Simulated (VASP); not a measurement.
Set up this calculation in VASP 6.6.1, as the native input.

```
Task                   : relaxation of cell and atoms
Functional             : PBE
Potentials or basis    : VASP PAW PBE potentials, release 64 (Al, As, Ga_d)
Cutoff                 : 600 eV
k mesh                 : 7 × 5 × 2
Occupations            : gaussian, width 0.05 eV
Spin                   : no spin polarisation
Further INCAR settings : ALGO = Fast; EDIFF = 1e-07; IBRION = 2; EDIFFG = -0.02; NSW = 40; ISIF = 3
```

The structure of AlGaAs2 (an interface model) lies in POSCAR:

```
AlGaAs2
1.0
    4.0396952780      0.0000000000      0.0000000000
    0.0000000000      5.7129918500      0.0000000000
    0.0000000000      0.0000000000     16.1596849972
Al As Ga
4 8 4
Direct
    0.0000000000      0.0000000000      0.0000000000
    0.5000000000      0.5000000000      0.1232099110
    0.0000000000      0.0000000000      0.2464198219
    0.5000000000      0.5000000000      0.3696297329
    0.0000000000      0.2500000000      0.1232099110
    0.5000000000      0.7500000000      0.0000000000
    0.0000000000      0.2500000000      0.3696297329
    0.5000000000      0.7500000000      0.2464198219
    0.0000000000      0.2500000000      0.6196297329
    0.5000000000      0.7500000000      0.4928396439
    0.0000000000      0.2500000000      0.8732099110
    0.5000000000      0.7500000000      0.7464198219
    0.0000000000      0.0000000000      0.4928396439
    0.5000000000      0.5000000000      0.6196297329
    0.0000000000      0.0000000000      0.7464198219
    0.5000000000      0.5000000000      0.8732099110
```

These files were run (other wordings do the same):

INCAR

```
PREC = Accurate
ENCUT = 600
EDIFF = 1E-7
ISMEAR = 0
SIGMA = 0.05
LREAL = False
LASPH = True
NELM = 100
ALGO = Fast
ISIF = 3
LWAVE = False
LCHARG = False
GGA = PE
IBRION = 2
NSW = 40
EDIFFG = -0.02
LATTICE_CONSTRAINTS = .FALSE. .FALSE. .TRUE.
KPAR = 8
```

KPOINTS

```
Automatic mesh
0
Gamma
  7 5 2
```

Potentials or basis: VASP PAW PBE potentials, release 64 (Al, As, Ga_d).

Run with:

```bash
$ cat potpaw_PBE.64/Al/POTCAR potpaw_PBE.64/As/POTCAR potpaw_PBE.64/Ga_d/POTCAR > POTCAR
$ mpirun -np 8 vasp_std > vasp.out
```

Results of the run:

```json
{
  "Relaxed volume": "23.49 Å³/atom",
  "Relaxed cell": "a = 4.040 Å, b = 5.713 Å, c = 16.285 Å, α = 90.00°, β = 90.00°, γ = 90.00°",
  "Space group after relaxing (to 0.05 Å)": "Pmn2_1 (No. 31)",
  "Energy gained by relaxing": "2.3 meV/atom",
  "Ionic steps": "9",
  "Pressure after relaxing": "0.5 GPa",
  "Largest force after relaxing": "0.014 eV/Å",
  "Band gap on the k mesh": "0.82 eV, direct"
}
```

Wall time 13 min on 8 MPI ranks on Intel(R) Xeon(R) Platinum 8559C (Emerald Rapids), on a shared host, peak memory 0.92 GiB a rank.
